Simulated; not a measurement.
# Relaxing hafnium (bcc)

Computed with an electronic-structure code, DFT, BLYP, plane waves (420 eV) with PAW, scalar-relativistic. (PAW data from PBE, frozen cores regenerated.)

k-point mesh 12×12×12, Fermi-Dirac smearing 0.1 eV, no spin polarisation. Cell and atoms relax.

Starting structure:

```
Hf
1.0
    -1.77529    1.77529    1.77529
     1.77529   -1.77529    1.77529
     1.77529    1.77529   -1.77529
Hf
1
Direct
  0.00000 0.00000 0.00000
```

Task: What cell does the relaxation end in?

Result: Im-3m with a = 3.578 Å; 22.90 Å³ per atom against 22.38 at the start (2.3 %).

Task: How much energy does the relaxation gain?

Result: 3.7 meV per atom.

Run time: the BLYP relaxation behind this needed 4 s of wall time on 2 threads (processor not recorded). The program was a development build.
